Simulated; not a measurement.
**CoBi: forces and stress of a distorted cell**

This is CoBi placed on the sites of an hcp lattice with alternating layers (a generated, not necessarily known, phase), then sheared and rattled.

PBE, all-electron LAPW, scalar relativity, no spin–orbit coupling, point nuclei. Coarse mesh: 3×3×2 (shift 0.0, 0.0, 0.5 mesh steps), σ = 0.15 eV (Fermi–Dirac). In metals such a mesh can move stress, forces and moments by their own size. No spin polarisation. With Co in the cell, a run with spin could end lower. Labels count atoms in the order given.

Extended XYZ with forces in eV/Å (energy in eV, pressure in GPa):

```xyz
2
Lattice="3.0663 -0.0656 -0.0225 -1.5899 2.8209 -0.0780 -0.0368 -0.1683 5.2174" Properties=species:S:1:pos:R:3:forces:R:3 pbc="T T T" free_energy=-623797.8203 pressure=0.80
Bi    0.8010    2.5434    1.1633    0.0133   -0.2653   -0.1177
Co    0.6931    4.1376    3.3164   -0.0133    0.2653    0.1177
```

Stress tensor (GPa, compression positive):
```
 10.31   2.41  -0.20
  2.41   4.15   1.64
 -0.20   1.64 -12.06
```

(1) The same cell and mesh under r2SCAN by all-electron PAW datasets generated for the cell without frozen cores, scalar-relativistic, point nucleus: what changes?

(2) Switch to LDA (PW92) by all-electron full-potential LAPW, scalar-relativistic, point nucleus, all else held.

(3) Repeat with PBE (spin-polarised). Spin-polarised from the start moments 0, 3 μB (atoms as listed), with no search for lower states.

## Answers

(1) Relative to PBE, the pressure falls by 2.09 GPa to -1.29 GPa, and the forces move by 0.288 eV/Å (r.m.s. over the atoms).

| atom | Fx (eV/Å) | Fy (eV/Å) | Fz (eV/Å) |
| --- | --- | --- | --- |
| Bi1 | 0.004 | -0.236 | 0.169 |
| Co2 | -0.004 | 0.236 | -0.169 |

(2) Relative to PBE, the pressure drops by 6.23 GPa to -5.43 GPa, and the forces move by 0.321 eV/Å (r.m.s. over the atoms).

| atom | Fx (eV/Å) | Fy (eV/Å) | Fz (eV/Å) |
| --- | --- | --- | --- |
| Bi1 | 0.008 | -0.218 | 0.200 |
| Co2 | -0.008 | 0.218 | -0.200 |

(3) Relative to PBE without spin, the pressure goes up by 2.08 GPa to 2.88 GPa, and the forces move by 0.207 eV/Å (r.m.s. over the atoms). The free energy decreases by 214.3 meV an atom. The total moment is 1.79 μB. The absolute moment is 2.01 μB.

```tsv
atom	Fx (eV/Å)	Fy (eV/Å)	Fz (eV/Å)
Bi1	0.011	-0.316	-0.319
Co2	-0.011	0.316	0.319
```
